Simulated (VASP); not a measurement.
## CuO: electric field gradients with PBE

Crystal: CuO.

```xyz
2
Lattice="0.0000 2.3273 2.3273 2.3273 0.0000 2.3273 2.3273 2.3273 0.0000" Properties=species:S:1:pos:R:3 pbc="T T T"
Cu    0.0000    0.0000    0.0000
O     1.1636    1.1636    1.1636
```

Measurements of this composition are mostly on another form, of space group No. 15.

```json
{
 "Program": "VASP 6.6.1",
 "Task": "electric field gradients",
 "Functional": "PBE",
 "Potentials or basis": "VASP PAW PBE potentials, release 64 (Cu, O)",
 "Cutoff": "520 eV",
 "k mesh": "10 × 10 × 10",
 "Occupations": "gaussian, width 0.02 eV",
 "Spin": "no spin polarisation",
 "Further INCAR settings": "ALGO = Normal; EDIFF = 1e-08"
}
```

* Pressure: -9.2 GPa
* Band gap on the k mesh: none (metal or under the smearing width)

Levels at points of the mesh, in eV from the Fermi level:
```
           k point  band 7  band 8  band 9  band 10  band 11  band 12
(0.00, 0.00, 0.00)    0.73    0.73    0.73     0.91    13.87    13.87
(0.50, 0.00, 0.00)   -1.64    0.01    0.01     5.84     7.65    13.53
(0.50, 0.50, 0.00)   -1.26   -1.00   -1.00     5.80     9.23    11.38
```

Electric field gradients, principal values (V/Å²):
```tsv
atom	Vxx	Vyy	Vzz
1 Cu	0.004	0.004	-0.008
2 O	-0.004	-0.004	0.008
```

Run time: 17 s on 1 thread of Intel(R) Xeon(R) Platinum 8259CL CPU @ 2.50GHz (Skylake/Cascade Lake), with other jobs on the host, peak memory 0.14 GiB.

Caveat: an odd number of electrons without spin polarisation forces a metal; a magnetic or distorted state may lie lower; the run has no spin polarisation; semilocal functionals often make such compounds metallic where correlation or magnetic order opens a gap, which also shifts bond lengths. With open d or f shells a metallic result of PBE can be an artefact of self-interaction; +U or a hybrid may open a gap.
